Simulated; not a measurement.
# Os: what the functional changes

How much do pressure and electronic structure of Os hang on the functional? The cell is held and solved under LDA, PBEsol, r²SCAN. Some runs scale the volume too.

Computed with an electronic-structure code (DFT, scalar-relativistic, functionals as named in each step, unless a step's input says otherwise).

1 further run of the same task is left out (set aside as unsound or not needed).

### Step 1. The system as given

Symmetry: Pm-3m, No. 221, cubic system. The conventional cell has a = 2.557 Å, b = 2.557 Å, c = 2.557 Å, α = 90.00°, β = 90.00°, γ = 90.00°. Os (site symmetry m-3m) has 6 Os at 2.56 Å as nearest neighbours.

Coordinates:

```
CELL_PARAMETERS angstrom
2.55741 0.00000 0.00000
0.00000 2.55741 0.00000
0.00000 0.00000 2.55741
ATOMIC_POSITIONS crystal
Os 0.00000 0.00000 0.00000
```

### Step 2. LDA, LAPW

File input.yaml:

```yaml
crystal:
  lattice:
    - [2.5574094138, 0.0, 0.0]
    - [0.0, 2.5574094138, 0.0]
    - [0.0, 0.0, 2.5574094138]
  atoms:
    - { symbol: Os, position: [0.0, 0.0, 0.0] }
kpoints:
  mp_grid: { grid: [15, 15, 15] }
  band_path:
    path:
      - [0.0, 0.0, 0.0]
      - [0.0, 0.5, 0.0]
      - [0.5, 0.5, 0.0]
      - [0.0, 0.0, 0.0]
      - [0.5, 0.5, 0.5]
      - [0.0, 0.5, 0.0]
      - [0.5, 0.5, 0.5]
      - [0.5, 0.5, 0.0]
    npoints: 5
scf:
  occupations: { method: fermi_dirac, width: 0.05 }
hamiltonian:
  xc: lda
  pseudopotentials: { kind: all_electron, lapw: { basis_error: 0.00025 } }
output:
  forces: true
  stress: true
  eigenvalues: true
```

The run is started by

```
> dft run input.yaml --threads 1 --pin off --max-ram 2048MiB --backend cpu --events-out ev --progress --plain --runs-dir out
```

Log, shortened:

```text
LAPW: plane waves up to 10.032 Å⁻¹, error target 2.5e-4 eV per atom; small_component_spin mean_spin; Os in spheres of 1.279 Å, 46 of its electrons in bands, Dirac shells []
[...]
Pseudopotentials: kind: all_electron
Pseudopotential: Os, LAPW, valence charge 46, Koelling and Harmon's equation, gaussian nucleus
Functional definition: SPW92
[...]
Crystal: 1 atoms, lattice volume = 16.726 Å³
Basis set: ecut = 383.43254148021447 eV, 257 PW (Γ), exchange–correlation at level 2
Bands: 28, of which v1, the nominal top of the filled ones, is band 23 counted from 1 (22 counted from 0)
Symmetry: 48 space group operations
Space group: Pm-3m (ITA 221), of the structure as read, at distance tolerance 2.6e-5 Å
k-points: 120 of 3375
[...]
SCF iter   1: F=—  HF=-469158.452367 eV  |F-HF|=—  |Δ(HF+E_count)|=         —  Δρ=2.38e-2  dr2=3.52e-2  ethr=7.61e-5  ⟨swp⟩=3.0  Hψ=21079  notcnv=0
[...]
the basis was enlarged: its passes take 572.5 KiB over the memory plan, 1 of 1 planned eigensolver slots
[...]
SCF iter   6: F=-469158.392489 eV  HF=-469158.392489 eV  |F-HF|=5.91e-8  |Δ(HF+E_count)|=   3.34e-6  Δρ=1.64e-5  dr2=2.76e-8  ethr=8.29e-9  ⟨swp⟩=2.0  Hψ=9758  notcnv=0
[...]
NSCF: frozen V_eff on 36 k-points
SCF converged after 6 iterations
Free energy (F): -469158.392489 eV
[...]
E sigma→0 (E₀):  -469158.386912 eV
Entropy (-TS):   -0.011154 eV (-11.154 meV/atom)
Fermi energy:    26.282102 eV
[...]
--- Forces (eV/Å), atoms counted from 1 ---
  atom   1  Os     0.00000000    -0.00000000     0.00000000
[...]
--- Stress (GPa, compression-positive) ---
      -13.271499      -0.000000       0.000000
       -0.000000     -13.271499       0.000000
        0.000000       0.000000     -13.271499
  P = ⅓ Tr σ = -13.2715 GPa (-132.715 kbar)
--- Band table (eV; the first three rows and the last of 120) ---
[...]
```

Wall time 27 s (1 thread of Arm Neoverse V1, shared host); peak memory 0.42 GiB.

Read from it: pressure -13.27 GPa; no gap.

### Step 3. LDA, PAW

input.yaml, as its differences from that of step 2:

```diff
@@ -24,3 +24,3 @@
   xc: lda
-  pseudopotentials: { kind: all_electron, lapw: { basis_error: 0.00025 } }
+  pseudopotentials: { kind: paw }
 output:
@@ -29 +29,2 @@
   eigenvalues: true
+  efg: { contact_densities: true }
```

The run is started by

```
> dft run input.yaml --threads 1 --pin off --max-ram 2048MiB --backend cpu --events-out ev --progress --plain --runs-dir out
```

Log, shortened:

```text
Os: output.efg is read without spin–orbit coupling, which moves field gradients at and beside such atoms by some per cent and up to a factor of two; PAW files take it under magnetization.noncollinear and magnetization.spin_orbit
[...]
Pseudopotentials: kind: paw
Pseudopotential: Os, paw, valence charge 16, recommended cutoff 420 eV (normal)
Functional definition: SPW92
[...]
Crystal: 1 atoms, lattice volume = 16.726 Å³
Basis set: ecut = 420 eV, 341 PW (Γ)
Bands: 12, of which v1, the nominal top of the filled ones, is band 8 counted from 1 (7 counted from 0)
Symmetry: 48 space group operations
Space group: Pm-3m (ITA 221), of the structure as read, at distance tolerance 2.6e-5 Å
k-points: 120 of 3375
[...]
SCF iter   1: F=—  HF=-11116.845560 eV  |F-HF|=—  |Δ(HF+E_count)|=         —  Δρ=4.12e-3  dr2=1.33e-3  ethr=1.77e-3  ⟨swp⟩=5.0  Hψ=7706  notcnv=0
[...]
NSCF: frozen V_eff on 36 k-points
SCF converged after 6 iterations
Free energy (F): -11116.845687 eV
[...]
E sigma→0 (E₀):  -11116.840110 eV
Entropy (-TS):   -0.011154 eV (-11.154 meV/atom)
Fermi energy:    20.662689 eV
[...]
--- Forces (eV/Å), atoms counted from 1 ---
  atom   1  Os     0.00000000    -0.00000000     0.00000000
[...]
--- Stress (GPa, compression-positive) ---
      -13.284640      -0.000000       0.000000
       -0.000000     -13.284640      -0.000000
        0.000000      -0.000000     -13.284640
  P = ⅓ Tr σ = -13.2846 GPa (-132.846 kbar)
--- PAW observables at the nuclei: V_zz in 10²¹ V/m², potentials from the cell's mean, atoms counted from 1 ---
  atom   1  Os V_zz =    -0.000000   η = 0.0000   by run symmetry: forbidden
            electrostatic potential = -15464.294896 V   contact ρ = 10272569.197655 e/Å³
--- Band table (eV; the first three rows and the last of 120) ---
  k-point 0: bands = ["-65.6967", "-24.5967", "-24.5967", "-24.5967", "11.2329", "14.7527", "14.7527", "22.9437", "22.9437", "22.9437", "35.7791", "35.7791"]
[...]
```

Run time: 3.6 s. Hardware: 1 thread of Arm Neoverse V1, shared host; peak memory 0.33 GiB.

In short: pressure -13.28 GPa; no gap.

### Step 4. LDA, LAPW, volume × 1.04

File input.yaml:

```yaml
crystal:
  lattice:
    - [2.591063397, 0.0, 0.0]
    - [0.0, 2.591063397, 0.0]
    - [0.0, 0.0, 2.591063397]
  atoms:
    - { symbol: Os, position: [0.0, 0.0, 0.0] }
kpoints:
  mp_grid: { grid: [15, 15, 15] }
scf:
  occupations: { method: fermi_dirac, width: 0.05 }
hamiltonian:
  xc: lda
  pseudopotentials: { kind: all_electron, lapw: { basis_error: 0.00025 } }
output:
  forces: true
  stress: true
  eigenvalues: true
```

The run is started by

```
> dft run input.yaml --threads 1 --pin off --max-ram 2048MiB --backend cpu --events-out ev --progress --plain --runs-dir out
```

Log, shortened:

```text
LAPW: plane waves up to 9.865 Å⁻¹, error target 2.5e-4 eV per atom; small_component_spin mean_spin; Os in spheres of 1.296 Å, 46 of its electrons in bands, Dirac shells []
[...]
Pseudopotentials: kind: all_electron
Pseudopotential: Os, LAPW, valence charge 46, Koelling and Harmon's equation, gaussian nucleus
Functional definition: SPW92
[...]
Crystal: 1 atoms, lattice volume = 17.395 Å³
Basis set: ecut = 370.8117634517476 eV, 257 PW (Γ), exchange–correlation at level 2
Bands: 28, of which v1, the nominal top of the filled ones, is band 23 counted from 1 (22 counted from 0)
Symmetry: 48 space group operations
Space group: Pm-3m (ITA 221), of the structure as read, at distance tolerance 2.6e-5 Å
k-points: 120 of 3375
[...]
SCF iter   1: F=—  HF=-469158.380974 eV  |F-HF|=—  |Δ(HF+E_count)|=         —  Δρ=2.31e-2  dr2=3.59e-2  ethr=7.75e-5  ⟨swp⟩=3.0  Hψ=21049  notcnv=0
[...]
the basis was enlarged: its passes take 572.5 KiB over the memory plan, 1 of 1 planned eigensolver slots
[...]
SCF iter   6: F=-469158.317939 eV  HF=-469158.317939 eV  |F-HF|=5.59e-8  |Δ(HF+E_count)|=   3.05e-6  Δρ=1.59e-5  dr2=2.85e-8  ethr=9.13e-9  ⟨swp⟩=2.0  Hψ=9761  notcnv=0
[...]
SCF converged after 6 iterations
Free energy (F): -469158.317939 eV
[...]
E sigma→0 (E₀):  -469158.312168 eV
Entropy (-TS):   -0.011544 eV (-11.544 meV/atom)
Fermi energy:    25.040711 eV
[...]
--- Forces (eV/Å), atoms counted from 1 ---
  atom   1  Os     0.00000000     0.00000000    -0.00000000
[...]
--- Stress (GPa, compression-positive) ---
      -22.076469      -0.000000       0.000000
       -0.000000     -22.076469       0.000000
        0.000000       0.000000     -22.076469
  P = ⅓ Tr σ = -22.0765 GPa (-220.765 kbar)
--- Band table (eV; the first three rows and the last of 120) ---
[...]
```

It took 26 s on 1 thread of Arm Neoverse V1, shared host; peak memory 0.42 GiB.

Read from it: pressure -22.08 GPa; no gap.

### Step 5. LDA, PAW, volume × 1.04

input.yaml, as its differences from that of step 4:

```diff
@@ -13,3 +13,3 @@
   xc: lda
-  pseudopotentials: { kind: all_electron, lapw: { basis_error: 0.00025 } }
+  pseudopotentials: { kind: paw }
 output:
@@ -18 +18,2 @@
   eigenvalues: true
+  efg: { contact_densities: true }
```

The run is started by

```
> dft run input.yaml --threads 1 --pin off --max-ram 2048MiB --backend cpu --events-out ev --progress --plain --runs-dir out
```

Log, shortened:

```text
Os: output.efg is read without spin–orbit coupling, which moves field gradients at and beside such atoms by some per cent and up to a factor of two; PAW files take it under magnetization.noncollinear and magnetization.spin_orbit
[...]
Pseudopotentials: kind: paw
Pseudopotential: Os, paw, valence charge 16, recommended cutoff 420 eV (normal)
Functional definition: SPW92
[...]
Crystal: 1 atoms, lattice volume = 17.395 Å³
Basis set: ecut = 420 eV, 341 PW (Γ)
Bands: 12, of which v1, the nominal top of the filled ones, is band 8 counted from 1 (7 counted from 0)
Symmetry: 48 space group operations
Space group: Pm-3m (ITA 221), of the structure as read, at distance tolerance 2.6e-5 Å
k-points: 120 of 3375
[...]
SCF iter   1: F=—  HF=-11116.770920 eV  |F-HF|=—  |Δ(HF+E_count)|=         —  Δρ=3.93e-3  dr2=1.21e-3  ethr=1.77e-3  ⟨swp⟩=5.1  Hψ=7764  notcnv=0
[...]
SCF converged after 6 iterations
Free energy (F): -11116.771071 eV
[...]
E sigma→0 (E₀):  -11116.765298 eV
Entropy (-TS):   -0.011546 eV (-11.546 meV/atom)
Fermi energy:    19.637139 eV
[...]
--- Forces (eV/Å), atoms counted from 1 ---
  atom   1  Os     0.00000000    -0.00000000    -0.00000000
[...]
--- Stress (GPa, compression-positive) ---
      -22.097337       0.000000       0.000000
        0.000000     -22.097337      -0.000000
        0.000000       0.000000     -22.097337
  P = ⅓ Tr σ = -22.0973 GPa (-220.973 kbar)
--- PAW observables at the nuclei: V_zz in 10²¹ V/m², potentials from the cell's mean, atoms counted from 1 ---
  atom   1  Os V_zz =    +0.000000   η = 0.0000   by run symmetry: forbidden
            electrostatic potential = -15463.009462 V   contact ρ = 10272556.802482 e/Å³
--- Band table (eV; the first three rows and the last of 120) ---
  k-point 0: bands = ["-66.6690", "-25.6095", "-25.6095", "-25.6095", "10.5185", "14.0337", "14.0337", "21.7757", "21.7757", "21.7757", "34.4940", "34.4940"]
[...]
```

It took 3 s on 1 thread of Arm Neoverse V1, shared host; peak memory 0.32 GiB.

In short: pressure -22.10 GPa; no gap.

### Step 6. PBEsol, LAPW

File input.yaml:

```yaml
crystal:
  lattice:
    - [2.5574094138, 0.0, 0.0]
    - [0.0, 2.5574094138, 0.0]
    - [0.0, 0.0, 2.5574094138]
  atoms:
    - { symbol: Os, position: [0.0, 0.0, 0.0] }
kpoints:
  mp_grid: { grid: [15, 15, 15] }
  band_path:
    path:
      - [0.0, 0.0, 0.0]
      - [0.0, 0.5, 0.0]
      - [0.5, 0.5, 0.0]
      - [0.0, 0.0, 0.0]
      - [0.5, 0.5, 0.5]
      - [0.0, 0.5, 0.0]
      - [0.5, 0.5, 0.5]
      - [0.5, 0.5, 0.0]
    npoints: 5
scf:
  occupations: { method: fermi_dirac, width: 0.05 }
hamiltonian:
  xc: pbesol
  pseudopotentials: { kind: all_electron, lapw: { basis_error: 0.00025 } }
output:
  forces: true
  stress: true
  eigenvalues: true
```

The run is started by

```
> dft run input.yaml --threads 1 --pin off --max-ram 2048MiB --backend cpu --events-out ev --progress --plain --runs-dir out
```

Log, shortened:

```text
LAPW: plane waves up to 10.034 Å⁻¹, error target 2.5e-4 eV per atom; small_component_spin mean_spin; Os in spheres of 1.279 Å, 46 of its electrons in bands, Dirac shells []
[...]
Pseudopotentials: kind: all_electron
Pseudopotential: Os, LAPW, valence charge 46, Koelling and Harmon's equation, gaussian nucleus
Functional definition: PBEsol
[...]
Crystal: 1 atoms, lattice volume = 16.726 Å³
Basis set: ecut = 383.604707193795 eV, 257 PW (Γ), exchange–correlation at level 2
Bands: 28, of which v1, the nominal top of the filled ones, is band 23 counted from 1 (22 counted from 0)
Symmetry: 48 space group operations
Space group: Pm-3m (ITA 221), of the structure as read, at distance tolerance 2.6e-5 Å
k-points: 120 of 3375
[...]
SCF iter   1: F=—  HF=-469290.866146 eV  |F-HF|=—  |Δ(HF+E_count)|=         —  Δρ=2.44e-2  dr2=3.80e-2  ethr=8.21e-5  ⟨swp⟩=3.0  Hψ=21066  notcnv=0
[...]
the basis was enlarged: its passes take 575.8 KiB over the memory plan, 1 of 1 planned eigensolver slots
[...]
SCF iter   7: F=-469290.806868 eV  HF=-469290.806868 eV  |F-HF|=4.66e-10  |Δ(HF+E_count)|=   2.55e-8  Δρ=2.13e-6  dr2=3.05e-10  ethr=6.33e-11  ⟨swp⟩=2.6  Hψ=9846  notcnv=0
[...]
NSCF: frozen V_eff on 36 k-points
SCF converged after 7 iterations
Free energy (F): -469290.806868 eV
[...]
E sigma→0 (E₀):  -469290.801322 eV
Entropy (-TS):   -0.011093 eV (-11.093 meV/atom)
Fermi energy:    26.462552 eV
[...]
--- Forces (eV/Å), atoms counted from 1 ---
  atom   1  Os    -0.00000000    -0.00000000    -0.00000000
[...]
--- Stress (GPa, compression-positive) ---
       -8.726646      -0.000000       0.000000
       -0.000000      -8.726646       0.000000
        0.000000       0.000000      -8.726646
  P = ⅓ Tr σ = -8.7266 GPa (-87.266 kbar)
--- Band table (eV; the first three rows and the last of 120) ---
[...]
```

It took 30 s on 1 thread of Arm Neoverse V1, shared host; peak memory 0.43 GiB.

In short: pressure -8.73 GPa; no gap.

(Continued in part 2 of 2.)
